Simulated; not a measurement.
# WP (zincblende structure)

Method: PBE, scalar-relativistic; no spin polarisation; PAW, 420 eV, Γ-centred 12×12×12 mesh, 0.05 eV Gaussian smearing. The datasets are the program's generated set soft_2.

```xyz
2
Lattice="0.0000 2.7111 2.7111 2.7111 0.0000 2.7111 2.7111 2.7111 0.0000" Properties=species:S:1:pos:R:3 pbc="T T T"
W     0.0000    0.0000    0.0000
P     1.3555    1.3555    1.3555
```

The start was a prototype's sites filled with these elements. The Crystallography Open Database lists the compound in space group Pnma, so this is a trial structure.

The cell is relaxed to zero pressure at this level.

Path: Γ–X–U | K–Γ–L–W–X, with Γ = (0.000, 0.000, 0.000), X = (-0.500, -0.500, 0.000), U = (-0.375, -0.375, 0.250), K = (-0.375, 0.000, 0.375), L = (0.000, 0.000, 0.500), W = (-0.500, -0.250, 0.250) in reciprocal vectors of the calculation's cell.

**Question.** Is it a metal or an insulator, and if it has a gap, where are the band edges on this path?

**Answer.** A metal: bands cross the Fermi level.

Bands as a text map, energy in eV from the Fermi level (dashes), each leg drawn with the same width:
```
  2.86 |              **           *                    
  2.57 |     *       *****                  *      *    
  2.29 |            **                       *      *   
  2.00 |          **       *                  ****      
  1.71 |     **  *                  *             ****  
  1.43 |       **                                    ***
  1.14 |                 **                             
  0.86 |      ****      *            *              ****
  0.57 |     **   **  **                  **********    
  0.29 |    *       **                ****              
  0.00 |---*---******-**--**---------*---***---------***
 -0.29 |***             *   ****** **       *********   
 -0.57 | *               *   *    *       *             
 -0.86 |  *              ****              *            
 -1.14 |   *                                            
 -1.43 |                *                   *           
 -1.71 |    ************                     ***********
 -2.00 |                                                
 -2.29 |                                                
 -2.57 |      ******                         ***********
 -2.86 |     *     *****                    *       *   
 -3.14 |            *   **                 *       *    
 -3.43 |    *        ***  *               *             
 -3.71 |   *               *        ******        *     
 -4.00 | **             * ****   ***      *      *      
 -4.29 |**               *    ****         **   *       
 -4.57 |  *              *   *    *         ****        
 -4.86 |                * ***      *      **    *       
        Γ      X      UK       Γ       L       W       X
```

The calculation's cell holds 19 valence electrons, an odd number. Without magnetic order each band takes two, so one stays part-filled and the crystal must be a metal. (Only strong correlation, outside this picture, could make a Mott insulator of it.)

No spin–orbit coupling, a notable omission for heavy elements. Spin polarisation wasn't tried.

The PBE single point behind this (2 atoms in its input) took 17 s on 2 threads of Arm Neoverse V2, with a peak memory of 0.36 GiB. Launch command: `dft run input.yaml --threads 2 --pin off --max-ram 2662MiB --backend cpu --events-out ev --progress --plain --runs-dir out`. The host was shared with other jobs. The program was a development build.
